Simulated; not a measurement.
The calculation used DFT PBE, scalar-relativistic, plane waves, PAW. All cells share a 420 eV cutoff and Γ-centred k meshes spaced at most about 0.3 Å⁻¹ (2π included). No spin polarisation in the final relaxations.

The zero of energy is the elements' standard structures at the same level (O₂ as a molecule); no fitted shifts are applied.

A relaxed structure of LaLu3O6 has 13.94 Å³/atom, −3.380 eV/atom against the elements, a gap of 3.89 eV on its mesh:

```
La Lu O
1.0
     3.69025    0.00000    0.00000
    -1.84513    3.19585    0.00000
     0.00000    0.00000   11.81907
La Lu O
1 3 6
Direct
  0.66667 0.33333 0.88225
  0.66667 0.33333 0.37908
  0.33333 0.66667 0.14005
  0.33333 0.66667 0.61944
  0.66667 0.33333 0.18195
  0.66667 0.33333 0.66040
  0.33333 0.66667 0.32597
  0.33333 0.66667 0.80976
  0.00000 0.00000 0.00994
  0.00000 0.00000 0.49115
```

**Question.** Y takes the place of Lu on the same sites, and the cell is relaxed. What changes?

**Answer.** LaY3O6 has a = 3.743 Å, c = 11.940 Å: 14.49 Å³/atom, −3.455 eV/atom against the elements, a gap of 4.02 eV on its mesh. The volume per atom changes by +4.0 % and the formation energy by -0.075 eV/atom (from unrounded values). The gap widens by 0.13 eV. Covalent radii: Lu 1.87 Å, Y 1.90 Å; electronegativities 1.27 and 1.22. Around La lie 3 O at 2.31 Å, 4 O at 2.58–2.64 Å, 1 O at 3.59 Å, 6 La at 3.74 Å and 6 Y at 3.74–3.79 Å; Y on its first site has 4 O at 2.25–2.35 Å and 3 O at 2.56 Å; around Y on its second site lie 4 O at 2.22–2.30 Å, 3 O at 2.64 Å, 1 O at 3.52 Å, 9 Y at 3.61–3.74 Å and 3 La at 3.79 Å; around O on its first site lie 3 Y at 2.22 Å, 1 La at 2.58 Å, 3 O at 2.80 Å and 3 O at 2.97 Å; 6 more sites not described.

Space group P3m1 (No. 156). a = 3.743 Å, b = 3.743 Å, c = 11.940 Å, α = 90.00°, β = 90.00°, γ = 120.00°
```tsv
atom	site	symmetry	x	y	z
La	1a	3m.	0.0000	0.0000	0.3805
Y	1a	3m.	0.0000	0.0000	0.8781
Y	1c	3m.	0.6667	0.3333	0.1202
Y	1c	3m.	0.6667	0.3333	0.6365
O	1a	3m.	0.0000	0.0000	0.1641
O	1a	3m.	0.0000	0.0000	0.6811
O	1c	3m.	0.6667	0.3333	0.3130
O	1c	3m.	0.6667	0.3333	0.8256
O	1b	3m.	0.3333	0.6667	0.9933
O	1b	3m.	0.3333	0.6667	0.5077
```

The two cells were relaxed from separate starts that ended on the same group and sites; neither need be the stable form of its compound. Kohn–Sham gaps at this level usually fall short of measured ones. Cells relaxed within their symmetry can be saddle points.

Of two of the runs behind this (PBE cell relaxation; inputs of 10 atoms), the shorter needed 18 s of wall time and the longer 26 s, on 4 threads of Arm Neoverse V1 or Arm Neoverse V2. Launch command: `dft run input.yaml --threads 4 --pin off --max-ram 8192MiB --backend cpu --events-out ev --progress --plain --runs-dir out`. The hosts were shared, so the times are rough. The program was a development build.
